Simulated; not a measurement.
## AcSi in the CrB-type structure

Level of theory: DFT, PBE, scalar-relativistic, no spin polarisation; plane waves to 600 eV with PAW datasets, 8×8×8 k-mesh, Gaussian smearing of 0.05 eV. The datasets are the program's generated set soft_2.

```yaml
crystal:
  lattice:
    - [2.36957, -5.86528, 0.00000]
    - [2.36957, 5.86528, 0.00000]
    - [0.00000, 0.00000, 4.09774]
  atoms:
    - { symbol: Ac, position: [0.85818, 0.14182, 0.25000] }
    - { symbol: Ac, position: [0.14182, 0.85818, 0.75000] }
    - { symbol: Si, position: [0.56429, 0.43571, 0.25000] }
    - { symbol: Si, position: [0.43571, 0.56429, 0.75000] }
```

The structure was built from a prototype; whether the compound forms in it isn't claimed.

Cell and atoms are those of this level's equilibrium.

The cell has space group Cmcm (read at 0.01 Å). In it the stress is -0.01, -0.04, -0.02, 0.00, 0.00, 0.00 GPa and the largest force component 0.004 eV/Å. Each change below starts from this cell, without further relaxation. Stress is in GPa, positive in compression, in the order xx, yy, zz, yz, xz, xy; energies are counted from the cell above and are free energies with the smearing's entropy, which match forces and stress in a metal.

**Question.** One atom was moved along a Cartesian axis, and these forces appeared. Which atom, and about how far?
| atom | Fx (eV/Å) | Fy | Fz |
| --- | --- | --- | --- |
| Ac1 | 0.000 | 0.010 | -0.533 |
| Ac2 | 0.000 | 0.013 | 0.189 |
| Si3 | 0.000 | -0.011 | 0.075 |
| Si4 | 0.000 | -0.012 | 0.270 |

**Answer.** Atom 1 (Ac) is moved by 0.12 Å along z; the energy changes by 31.9 meV per cell.

**Question.** One atom was moved along a Cartesian axis, and these forces appeared. Which atom, and about how far?
```
atom  Fx (eV/Å)      Fy     Fz
 Ac1     -0.677   0.024  0.000
 Ac2      0.148   0.029  0.000
 Si3      0.164  -0.021  0.000
 Si4      0.365  -0.032  0.000
```

**Answer.** Atom 1 (Ac) is moved by 0.12 Å along x; the energy changes by 40.7 meV per cell.

**Question.** What stress follows from an engineering strain of 2 % in zz, atoms carried along?

**Answer.** -0.84, -0.60, -1.91, 0.00, 0.00, 0.00 GPa; the energy changes by 14.3 meV per cell.
```
atom  Fx (eV/Å)      Fy     Fz
 Ac1      0.000  -0.071  0.000
 Ac2      0.000   0.071  0.000
 Si3      0.000  -0.024  0.000
 Si4      0.000   0.024  0.000
```
The change of the stress over the strain gives a clamped-atom stiffness of about 95 GPa for this component, a secant value that lies under the elastic constant in tension and over it in compression, by several per cent for each per cent of strain.
In a harmonic crystal the energy would rise by V(½Cε² − σ₀ε), with σ₀ the stress of the unstrained cell, = 13.7 meV, close to the run's value; the rest has the sign of the anharmonic part, which a secant stiffness overstates.

**Question.** A single strain component, atoms carried along, gave the stress 0.14, 0.02, 0.08, 0.00, -1.69, 0.00. Which component, and about how large?

**Answer.** An engineering strain of 3 % in xz; the energy changes by 18.1 meV per cell.

**Question.** All atoms and the cell are disturbed at random:
```xyz
4
Lattice="2.4542 -5.8373 0.0283 2.3053 5.7772 -0.0674 -0.0338 -0.0334 4.0630" Properties=species:S:1:pos:R:3 pbc="T T T"
Ac    2.4406   -4.2551    1.0747
Ac    2.3081    4.1380    2.9747
Si    2.2949   -0.8216    0.9242
Si    2.4078    0.7516    3.0740
```
Give the energy change, the stress and the forces.

**Answer.** 113.2 meV per cell; stress 1.24, 1.01, 2.15, 0.09, 1.21, 0.98 GPa.
```tsv
atom	Fx (eV/Å)	Fy	Fz
Ac1	0.128	0.396	-0.053
Ac2	-0.365	-0.289	-0.130
Si3	0.553	0.203	0.513
Si4	-0.316	-0.310	-0.330
```

**Question.** All atoms and the cell are disturbed at random:
```
CELL_PARAMETERS angstrom
2.32029 -5.78673 -0.04333
2.44567 5.83739 0.07217
0.02493 0.04035 4.12884
ATOMIC_POSITIONS crystal
Ac 0.85226 0.12518 0.25002
Ac 0.16354 0.88530 0.75130
Si 0.54627 0.41200 0.24336
Si 0.43793 0.57751 0.75531
```
Give the energy change, the stress and the forces.

**Answer.** 151.5 meV per cell; stress 0.30, 0.70, 0.58, -0.68, -0.65, -0.27 GPa.
```tsv
atom	Fx (eV/Å)	Fy	Fz
Ac1	0.390	0.352	-0.044
Ac2	-0.934	-0.245	0.032
Si3	0.832	0.238	0.140
Si4	-0.288	-0.345	-0.127
```

These numbers lack spin–orbit coupling.

Timing: 7 timed runs behind this (PBE single point; inputs of 4 atoms) took 18 s to 2 min of wall time each (median 55 s), on 2 threads of Arm Neoverse V1. Launch command: `dft run input.yaml --threads 2 --pin off --max-ram 3072MiB --backend cpu --events-out ev --progress --plain --runs-dir out`. The hosts were shared with other jobs. The program was a development build.
